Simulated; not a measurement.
# Stability checks on a candidate for Li3Au

The cell was relaxed from a distorted copy of a database structure.

Level of theory: DFT PBE, scalar-relativistic, plane waves, PAW. Settings of the last relaxation (4-atom cell): 420 eV, 12×12×12 k points, Gaussian smearing of 0.10 eV, no spin polarisation.

```xyz
4
Lattice="0.0000 3.1485 3.1485 3.1485 0.0000 3.1485 3.1485 3.1485 0.0000" Properties=species:S:1:pos:R:3 pbc="T T T"
Li    4.7227    4.7227    4.7227
Li    1.5742    1.5742    1.5742
Li    3.1485    3.1485    3.1485
Au    0.0000    0.0000    0.0000
```

Energies over the elements count from the elements' standard structures at the same level, with no fitted energy shifts.

**Question.** These tests were run: energy against the elements; phonons at Γ. What do they show?

**Answer.**

```
                       test                        result
energy against the elements                 −0.41 eV/atom
               phonons at Γ  lowest optical mode 161 cm⁻¹
```

It fails none of these tests. Competing phases weren't compared here. Phonons away from Γ weren't computed.

These runs have no spin–orbit coupling, which can matter for Au. The run for the phonons used a 12×12×12 k mesh and Fermi–Dirac smearing of 0.15 eV.

Wall times, where recorded: PBE single point (4 atoms), 4.3 s; PBE cell relaxation (2 runs, 4 atoms), 27 s to 2 min each; PBE phonon run, 11 min. They ran on one thread of Intel Xeon at 2.5 GHz (Skylake/Cascade Lake). This isn't a like-for-like benchmark. The hosts were shared, and the program was a development build.
